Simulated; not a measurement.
Input of a run:

input

```
crystal:
  lattice:
    - [3.33856, 0.0, 0.0]
    - [-1.66928, 2.89128, 0.0]
    - [0.0, 0.0, 4.49883]
  atoms:
    - { symbol: Ti, position: [0.0, 0.0, 0.5] }
    - { symbol: S, position: [0.0, 0.0, 0.0] }
hamiltonian:
  xc:
    exchange: hjs_pbesol
    correlation: pbesol
    exx: { coeff: 0.25, omega: 0.207 }
  pseudopotentials: { kind: paw }
kpoints:
  mp_grid: { grid: [5, 5, 3] }
scf:
  occupations: { method: fermi_dirac, width: 0.05 }
output:
  forces: true
  stress: true
  eigenvalues: true
relax:
  f_tol: 0.01
  max_steps: 40
  cell: { stress_tol: 0.05 }
```

Task: Estimate the space group after relaxing (to 0.05 Å).

Result: P6/mmm (No. 191).

Task: Estimate the band gap on the k mesh.

Result: None (metal or under the smearing width).

Step by step:
```
step  energy change (eV)  largest force (eV/Å)  volume (Å³)
   1              0.0000                0.0000        43.43
   2             -0.0336                0.0000        39.59
   3             -0.0359                0.0000        40.46
   4             -0.0367                0.0000        40.83
   5             -0.0367                0.0000        40.93
   6             -0.0363                0.0000        40.93
```

Caveat: the k mesh is coarse (spacing up to 0.47 Å⁻¹), so the values aren't converged, least of all with exact exchange; the plane-wave basis is chosen anew once the cell has moved, so the energies of steps on either side of that aren't comparable; the PAW data sets come from PBE, with cores solved anew for the run's functional, which leaves a small shift of forces and pressure.

Time and hardware: a run of the HSEsol cell relaxation behind this (2 atoms in its input) took 47 s of wall time on 2 threads of Arm Neoverse V1, with a peak memory of 0.69 GiB. Launch command: `dft run input.yaml --threads 2 --pin off --max-ram 5632MiB --backend cpu --events-out ev --progress --plain --runs-dir out`. The host was shared, and the program was a development build.
